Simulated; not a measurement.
Consider a crystal of GeSe in space group F-43m (No. 216), with Ge on 4a; Se on 4c. A trial structure of GeSe was built thus: ordered vacancies on the anion sites of fluorite (occupants of the shared sites, in ratio, Se: 1, vacant: 1).

These are results of an electronic-structure code, DFT PBE, scalar-relativistic, plane waves, PAW, not measurements. Cutoff 420 eV, Γ-centred mesh, Gaussian smearing, no spin polarisation.

Energies over the elements count from the elements' standard structures at the same level, with no fitted energy shifts.

Question: Give the relaxed lattice parameters and positions.

Answer:

Space group F-43m (No. 216). a = 6.348 Å, b = 6.348 Å, c = 6.348 Å, α = 90.00°, β = 90.00°, γ = 90.00°
| atom | site | symmetry | x | y | z |
| --- | --- | --- | --- | --- | --- |
| Ge | 4a | -43m | 0.0000 | 0.0000 | 0.0000 |
| Se | 4c | -43m | 0.2500 | 0.2500 | 0.2500 |

It has the zinc blende type. Around Ge lie 4 Se at 2.75 Å; around Se lie 4 Ge at 2.75 Å.

Question: Where does its energy lie, and is it a metal?

Answer: The formation energy is +0.01 eV/atom. The gap on the 16×16×16 mesh of the 2-atom cell is 0 eV (the bands overlap slightly). The formation energy is too near zero to say whether this cell lies below the elements.

The last run used Gaussian smearing of 0.10 eV. The zero gap may come from the functional, which often closes small gaps. The reference form of Se is held partly by dispersion forces, which this level lacks. A structure relaxed within its symmetry needn't be a true minimum.

Wall time of the runs with 2 atoms in the input, where recorded: PBE single point, 2 s; PBE cell relaxation (3 runs), 14 to 43 s each. They ran on one thread of Arm Neoverse V1. Launch command: `dft run input.yaml --threads 1 --pin off --max-ram 2048MiB --backend cpu --events-out ev --progress --plain --runs-dir out`. The times give a sense of scale, and aren't a controlled comparison. The hosts were shared, and the program was a development build.
